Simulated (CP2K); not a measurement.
Runs of CP2K 2026.2 on BPt. The structure is tetragonal, space group I4/mmm (No. 139). Conventional cell: a = 3.223 Å, b = 3.223 Å, c = 4.503 Å, α = 90.00°, β = 90.00°, γ = 90.00°. B (site symmetry 4/mmm) has 6 Pt at 2.25 to 2.28 Å as nearest neighbours. Pt (site symmetry 4/mmm) is surrounded by 6 B at 2.25 to 2.28 Å. The cell was built by a generator and needn't be a form met in nature.

```csv
level,cutoff radius of the dispersion sum (A),gap on the mesh (eV),pressure (GPa)
BLYP+D3(BJ)+ATM,20,none,-2.6
BLYP+D4,20,none,-2.0
BLYP+D3,20,none,(a)
BLYP+D3(BJ),20,none,(b)
BLYP,-,none,10.8
```

Alike in all rows: task single point; potentials or basis GTH_POTENTIALS B GTH-BLYP-q3, Pt GTH-PBE-q18; TZVP-MOLOPT-PBE-GTH basis; no spin polarisation; cell as given; k mesh 12 × 12 × 12; smearing fermi-dirac 0.05 eV.

**Question.** Estimate the missing entries.

**Answer.** (a) 2.4; (b) -3.7.

Caveats: the potentials were made for another functional, which shifts forces and pressure; the basis of atomic orbitals isn't converged, which shifts pressures, moduli and gaps; pairwise dispersion overbinds metals, which lowers pressure and volume (some runs).

A k mesh can miss the band edges, and the runs leave out spin-orbit coupling on Pt.

A gap of «none» marks a metal or a gap under the smearing width.

Cost: 5 timed runs behind this (inputs of 2 atoms) took 2.1 to 2.7 min of wall time each (median 2.1 min), on one thread of Arm Neoverse V2. Of these: BLYP single point, 2.1 min; BLYP+D3 single point, 2.1 min; BLYP+D3(BJ) single point, 2.1 min; BLYP+D4 single point, 2.2 min. Launch command: `OMP_NUM_THREADS=1 cp2k.psmp -i bpt_scf.inp -o bpt_scf.out`. This isn't a like-for-like benchmark. The hosts were shared with other jobs.
